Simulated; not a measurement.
**SrNbO3, a known structure type with other elements, at an estimated volume**

```
Nb O Sr
1.0
     4.02302    0.00000    0.00000
     0.00000    4.02302    0.00000
     0.00000    0.00000    4.02302
Nb O Sr
1 3 1
Direct
  0.00000 0.00000 0.00000
  0.50000 0.00000 0.00000
  0.00000 0.50000 0.00000
  0.00000 0.00000 0.50000
  0.50000 0.50000 0.50000
```

Level: PBE, collinear spin; 420 eV; 6×6×6 Γ-centred mesh; fermi-dirac occupations (width 0.1 eV); the program, fixed geometry.

The state carries no moments; the state need not be the lowest.

Problem. How is the charge shared?

Solution. Bader charges in e: Sr +1.59, Nb +2.38, O -1.32. In the mean Nb gives up most and O takes most.

Problem. What does the stress say?

Solution. The pressure is 5.4 GPa (compression positive), so with the atoms held at these fractions the cell would first expand.

Problem. Metal or insulator?

Solution. It is a metal, with about 1.3 states/eV a cell as the mean within 0.25 eV of the Fermi level, mostly Nb d (82 %) and O p (13 %).

Problem. What do density and ELF say about some of the short contacts?

Solution. Nb–O at 2.01 Å: least valence density 0.78 e/Å³ and ELF 0.21 there. Sr–O at 2.84 Å: least valence density 0.12 e/Å³ and ELF 0.06 there. Both are smooth PAW fields, read partly inside the augmentation spheres.

Origin: a known structure type with other elements, at an estimated volume, so it need not be a known compound. Caveats: correlation that this level lacks may open a gap in such a compound; an odd electron count with no moments left, so an order that this cell can't hold may lie lower.

The run behind this (5 atoms in its input) took 30 s (wall time) on one thread (processor not recorded). The program was a development build.
